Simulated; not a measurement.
Computed with DFT PBE, scalar-relativistic, plane waves, PAW. All cells share a 420 eV cutoff and Γ-centred k meshes spaced about 0.3 Å⁻¹ or finer (0.25 for metals, 2π included). No spin polarisation in the final relaxations.

All energies are static (0 K, no zero-point motion). All come from trial cells, and lower structures may exist.

Question: These unrelaxed guesses for Zr2Zn3N2 are each relaxed within their symmetry. Order them by the energy at which they end, lowest first.
A.

```xyz
7
Lattice="4.0605 0.0000 0.0000 0.0000 4.0605 0.0000 0.0000 0.0000 6.3973" Properties=species:S:1:pos:R:3 pbc="T T T"
Zr    0.0000    2.0302    2.3454
Zr    2.0302    0.0000    2.3454
Zn    0.0000    2.0302    4.6974
Zn    2.0302    0.0000    4.6974
Zn    2.0302    2.0302    4.6688
N     0.0000    0.0000    5.5683
N     2.0302    2.0302    0.1718
```

B.

```xyz
7
Lattice="3.3000 0.0000 0.0000 -1.6500 2.8579 0.0000 0.0000 0.0000 10.0000" Properties=species:S:1:pos:R:3 pbc="T T T"
Zr    0.0000    1.9053    2.4000
Zr    0.0000    0.0000    0.0000
Zn    1.6500    0.9526    4.4000
Zn    0.0000    1.9053    8.2000
Zn    0.0000    0.0000    6.3000
N     0.0000    0.0000    3.5000
N     1.6500    0.9526    1.2500
```

C.

```xyz
7
Lattice="-1.6250 1.6250 8.9000 1.6250 -1.6250 8.9000 1.6250 1.6250 -8.9000" Properties=species:S:1:pos:R:3 pbc="T T T"
Zr    0.0000    0.0000    3.3286
Zr    0.0000    0.0000   14.4714
Zn    0.0000    0.0000    7.3870
Zn    0.0000    0.0000   10.4130
Zn    0.0000    0.0000    0.0000
N     0.0000    0.0000    5.5180
N     0.0000    0.0000   12.2820
```

Answer: C (ends in I4/mmm, 0 meV/atom), B (ends in P3m1, 77 meV/atom), A (ends in P4mm, 266 meV/atom).

With atoms moved at random, I4/mmm and P3m1 came back. Without a clear test, and held by symmetry: P4mm. Some types were kept out of the candidates beforehand, so the set may lack a known form.

Time and hardware: 6 of the runs behind this (PBE cell relaxation; inputs of 7 atoms) needed 32 s to 7.5 min of wall time each (median 76 s), on one thread of Intel Xeon 6975P-C (Granite Rapids). Launch command: `dft run input.yaml --threads 1 --pin off --max-ram 2560MiB --backend cpu --events-out ev --progress --plain --runs-dir out`. The hosts were shared, and the program was a development build.
